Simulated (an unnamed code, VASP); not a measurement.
# Cr: VASP beside the unnamed code

The input INCAR:

```
PREC = Accurate
ENCUT = 520
EDIFF = 1E-6
ISMEAR = -1
SIGMA = 0.1
LREAL = F
LASPH = T
NELM = 100
ALGO = Normal
ISIF = 2
LWAVE = F
LCHARG = T
GGA = RP
LELF = T
LVHAR = T
NBANDS = 12
```

Contents of KPOINTS:

```
regular mesh
0
Gamma
  15 15 15
```

The input POSCAR:

```
Cr
1.0
    2.4188470916      0.0000000000      0.0000000000
    0.0000000000      2.4188470916      0.0000000000
    0.0000000000      0.0000000000      2.4188470916
Cr
1
Direct
    0.0000000000      0.0000000000      0.0000000000
```

Input for the unnamed code:

```yaml
crystal:
  lattice:
    - [2.4188470916, 0.0, 0.0]
    - [0.0, 2.4188470916, 0.0]
    - [0.0, 0.0, 2.4188470916]
  atoms:
    - { symbol: Cr, position: [0.0, 0.0, 0.0] }
hamiltonian:
  xc: rpbe
  pseudopotentials:
    kind: paw
    paw:
      Cr: "pseudopotentials/Cr.paw"
basis:
  ecutwfc: 420
  fft_grid_basis: typed
kpoints:
  mp_grid: { grid: [15, 15, 15], shift: [0, 0, 0] }
magnetization:
  spin_polarized: false
scf:
  occupations: { method: fermi_dirac, width: 0.1 }
  lower_state_search: "off"
output:
  stress: true
  write_density: true
  write_potential: true
  elf: true
  volumetric_format: npy
```

Alike in both runs: task single point; functional RPBE; k mesh 15 × 15 × 15; occupations fermi-dirac, width 0.1 eV; no spin polarisation.

|  | VASP | unnamed code |
| --- | --- | --- |
| version | VASP 6.6.1 | unnamed code |
| potentials or method | VASP PAW PBE potentials, release 64 (Cr_pv) | plane waves (420 eV) with PAW, scalar-relativistic |
| plane-wave cutoff (eV) | 520 | 420 |
| valence electrons in the cell | 12 | 14 |

VASP gave:

* pressure (GPa): -11.2

Q: What did the unnamed code give for the same quantities?

A: Pressure (GPa): -10.9.

The two sets of potentials don't hold the same shells in valence.

Caveats: the PAW data sets were made with another functional, which shifts forces and pressure a little (VASP); the run has no spin polarisation. Spin polarisation is off, so any magnetic state and its effect on volume and gap are missing.
